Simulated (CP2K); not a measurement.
Crystal: TiMo.

```xyz
2
Lattice="3.1649 0.0000 0.0000 0.0000 3.1649 0.0000 0.0000 0.0000 3.1649" Properties=species:S:1:pos:R:3 pbc="T T T"
Ti    1.5825    1.5825    1.5825
Mo    0.0000    0.0000    0.0000
```

The cell was built by a generator and needn't be a form met in nature.

Base run:

| Item | Value |
| --- | --- |
| Program | CP2K 2026.2 |
| Functional | PBEsol |
| Potentials or basis | POTENTIAL_UZH Ti GTH-PBE-q12, Mo GTH-PBE-q14; TZVP-MOLOPT-PBE-GTH basis |
| Density cutoff | 9184 eV |
| k mesh | 8 × 8 × 8 |
| Occupations | fermi-dirac, width 0.05 eV |
| Spin | no spin polarisation |

Its results: band gap on the k mesh none (metal or under the smearing width); pressure -5.4 GPa.

After a change of settings the same cell gave: band gap on the k mesh none (metal or under the smearing width); pressure -1.2 GPa. Which change was it?
A. functional from PBEsol to MS2
B. functional from PBEsol to LDA
C. functional from PBEsol to RPBE
D. functional from PBEsol to HLE16

A.

Caveats: the potentials were made for another functional, which shifts forces and pressure; the basis of atomic orbitals isn't converged, which shifts pressures, moduli and gaps.

Runs at the PBE level aren't shown here.

Timing: 6 timed runs behind this (inputs of 2 atoms) took 45 s to 2.1 min of wall time each (median 46 s), on one thread of AMD EPYC 9R45 (Zen 5). Of these: RPBE single point, 45 s; LDA single point, 45 s; PBEsol single point, 45 s; HLE16 single point, 47 s; MS2 single point, 2.1 min. Each time covers all that its run computed. The hosts were shared with other jobs.
